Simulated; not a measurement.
# Two states of GdGa2

```
CELL_PARAMETERS angstrom
4.32145 -0.01986 -0.00499
-2.17792 3.59511 -0.04857
-0.00978 -0.11553 8.03201
ATOMIC_POSITIONS crystal
Gd 0.01506 0.05110 0.01489
Gd 0.95502 0.00798 0.50389
Ga 0.28777 0.62507 0.26588
Ga 0.40533 0.71167 0.74772
Ga 0.59900 0.29697 0.22444
Ga 0.72015 0.42079 0.74096
```

Single point with PBE. Cutoff 420 eV, PAW datasets, 5×5×3 (shifted by 0.5, 0, 0 steps) k mesh, fermi-dirac filling (width 0.1 eV).

State A: Gd1 up, Gd2 down (collinear spin). State B: Gd1 up, Gd2 up (collinear spin).

**Question.** Compare the two self-consistent states.

**Answer.** State B is lower by 2.8 meV an atom at zero smearing. So small a gap isn't resolved on this mesh where a state is a metal.

| state | free energy (meV/atom) | largest moment in a small sphere (μB) | net moment (μB/cell) | gap on mesh (eV) | pressure (GPa) | largest force (eV/Å) |
| --- | --- | --- | --- | --- | --- | --- |
| A | 2.4 | 6.95 | 0.01 | metal | 6.2 | 2.70 |
| B | 0.0 | 6.97 | 14.36 | metal | 6.2 | 2.70 |

Origin: a strained cell with displaced atoms, so it need not be a known compound. Caveats: the k mesh is coarse if the cell is a metal; atoms or cell far from equilibrium; f shells without a U or exact exchange are poorly placed.

Timing: of two timed runs behind this (inputs of 6 atoms), the shorter took 2.1 min of wall time and the longer 2.5 min, on one thread (processor not recorded). The program was a development build.
